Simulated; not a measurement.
An input:

```yaml
crystal:
  lattice:
    - [2.7076381087, 0.0, 0.0]
    - [0.0, 2.7076381087, 0.0]
    - [0.0, 0.0, 2.7076381087]
  atoms:
    - { symbol: Ta, position: [0.0, 0.0, 0.0] }
hamiltonian:
  xc: pbesol
  pseudopotentials:
    kind: paw
    paw:
      Ta: "pseudopotentials/Ta.paw"
basis:
  ecutwfc: 420
  fft_grid_basis: typed
kpoints:
  mp_grid: { grid: [19, 19, 19], shift: [0, 0, 0] }
magnetization:
  spin_polarized: false
scf:
  occupations: { method: fermi_dirac, width: 0.1 }
```

Output

```
Warning: the record states the generating functional pbe (its physics header spells it `PBE`), which answers neither for hamiltonian.xc's functional nor for the pbesol family's — results may be inconsistent (PPs are generated against a specific XC)
Engine: dft, aarch64-unknown-linux-gnu
Pseudopotentials: kind: paw
Pseudopotential: Ta, paw, valence charge 13, recommended cutoff 420 eV (normal) 
Functional definition: PBEsol
  exchange = pbesol_x
  correlation = pbesol_c
Crystal: 1 atoms, lattice volume = 19.851 Å³
Basis set: ecut = 420 eV, 389 PW (Γ)
Bands: 11, of which v1, the nominal top of the filled ones, is band 7 counted from 1 (6 counted from 0)
Symmetry: 48 space group operations
Space group: Pm-3m (ITA 221), of the structure as read, at distance tolerance 2.7e-5 Å
k-points: 220 of 6859
Non-local potential: Ta, projectors of the file, l = 0: 3, l = 1: 2, l = 2: 2, l = 3: 1
PAW form: soft (Blöchl's): semilocal exchange-correlation on the pseudo side does not see the compensation charge
PAW frozen core: Ta, regenerated for the run's functional, and the local potential with it (the file was generated under x = pbe(κ = 0.804, μ = 0.2195149727645171), c = pbe(β = 0.06672455060314922))
PAW one-centre angular grid: Ta, 590 points (default); XC on 64 Gauss nodes
Initial density: superposition of atomic densities (neutral atoms: chi_scale 0, normalization atom), corrected by the library's trained network
Initial wavefunctions: pseudopotential atomic-orbital guess
Functional: x = pbesol(κ = 0.804, μ = 0.12345679012345678), c = pbesol(β = 0.046)
SCF iter   1: F=—  HF=-9805.352041 eV  |F-HF|=—  |Δ(HF+E_count)|=         —  Δρ=3.91e-3  dr2=2.27e-3  ethr=1.77e-3  ⟨swp⟩=5.0  Hψ=13853  notcnv=0
SCF iter   2: F=—  HF=-9805.351415 eV  |F-HF|=—  |Δ(HF+E_count)|=   6.26e-4  Δρ=2.37e-3  dr2=9.24e-4  ethr=1.75e-5  ⟨swp⟩=1.7  Hψ=4459  notcnv=0
SCF iter   3: F=—  HF=-9805.351232 eV  |F-HF|=—  |Δ(HF+E_count)|=   1.83e-4  Δρ=3.08e-4  dr2=8.59e-6  ethr=7.11e-6  ⟨swp⟩=2.0  Hψ=2745  notcnv=0
SCF iter   4: F=—  HF=-9805.351228 eV  |F-HF|=—  |Δ(HF+E_count)|=   4.04e-6  Δρ=4.68e-5  dr2=2.23e-7  ethr=6.61e-8  ⟨swp⟩=2.2  Hψ=3798  notcnv=0
iter 5 did not close the SCF: its close was put off for the readings that it lacked (scf_convergence_deferred on its scf_iter line)
SCF iter   5: F=-9805.351228 eV  HF=-9805.351228 eV  |F-HF|=2.78e-8  |Δ(HF+E_count)|=   1.88e-8  Δρ=1.26e-5  dr2=3.68e-8  ethr=1.72e-9  ⟨swp⟩=2.0  Hψ=3681  notcnv=0
SCF iter   6: F=-9805.351228 eV  HF=-9805.351228 eV  |F-HF|=3.13e-10  |Δ(HF+E_count)|=   1.45e-8  Δρ=3.21e-6  dr2=7.42e-10  ethr=2.83e-10  ⟨swp⟩=1.0  Hψ=7167  notcnv=0
SCF 1 converged in 6 iterations: F = -9805.351228 eV  dr2 = 7.42e-10
SCF converged after 6 iterations
Free energy (F): -9805.351228 eV
Harris-Foulkes:  -9805.351228 eV  (|F-HF|=3.13e-10)
Internal energy: -9805.312097 eV  (E = F + TS)
E sigma→0 (E₀):  -9805.331662 eV
Entropy (-TS):   -0.039131 eV (-39.131 meV/atom)
Fermi energy:    16.519211 eV
--- Per-component energies (eV) ---
  E_band       = -132.506114
  E_kinetic    = 365.535807
  E_local      = -653.179938  (includes V_loc(G=0)·N_el)
  E_nonlocal   = 18.965198
  E_hartree    = 227.069333
  E_xc         = -216.183390
  E_vxc        = -202.799975  (∫ρ·V_xc dr)
  E_paw        = -8272.695982  (= ΣΔE_a)
  E_vpaw       = -115.165989  (= ΣTr[D̂ρ^β])
  E_aug_tail   = 0.000155  (compensation charges beyond the density's cutoff)
  E_ewald      = -1275.036928
  E_core_change = 0.213646  (= ΣΔE_core)
  E_smearing   = -0.039131  (= −TS)
  E_closure    = 0.000000  (closes the sum)
  Σ components = -9805.351228   (vs F -9805.351228, Δ=0.00e0)
```

Command:

```sh
dft run input.yaml --threads 2 --pin off --max-ram 5120MiB --backend cpu --events-out ev --progress --plain --runs-dir out
```

On 2 threads of Arm Neoverse V1 (shared host) this took about 1.4 s of wall time and 2.6 s of CPU time.
